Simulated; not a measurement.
Free-standing sheet of GeS (a trial structure of the puckered type), cell area 15.784 Å²:

```
CELL_PARAMETERS angstrom
4.27697 0.00000 0.00000
0.00000 3.69042 0.00000
0.00000 0.00000 30.00000
ATOMIC_POSITIONS crystal
Ge 0.08755 0.25000 0.54258
Ge 0.58755 0.75000 0.45742
S 0.47245 0.75000 0.53599
S 0.97245 0.25000 0.46401
```

Theory: DFT PBE+D3(BJ), scalar-relativistic, plane waves, PAW. Settings: cutoff 420 eV, Γ-centred mesh 6×8×1 on the computed 4-atom cell, Gaussian smearing of 0.02 eV; no spin polarisation. No periodic images along c.

In an external field along +c, atoms held, its energy changes by -8.494 meV a cell at +0.2 V/Å and by -8.494 meV at −0.2 V/Å.

Task: What dipole and polarisability along c does the sheet have?

Result: ΔE = −pF − αF²/2. The odd part gives p = −[ΔE(+F) − ΔE(−F)]/(2F) = 0.0000 e·Å a cell (none within the accuracy). The even part gives α = −[ΔE(+F) + ΔE(−F)]/F² = 0.4247 e·Å²/V.

Task: What thickness does that polarisability stand for?

Result: α/(ε0·A) = 0.4247 × 180.95/15.784 = 4.87 Å. For a slab of thickness t and dielectric constant ε this equals t(1 − 1/ε), so it is the thickness over which the sheet would screen the field wholly.

Task: Predict the energy change at +0.35 V/Å.

Result: −p·0.35 − α·0.35²/2 = -26.01 meV; the calculation gives -26.02 meV, so the response is still linear.

Cost: 4 runs of about 6 core-minutes in all, on Intel Xeon 6975P-C (Granite Rapids), Intel Xeon Processor @ 2.50GHz (Skylake/Cascade Lake) (shared hosts).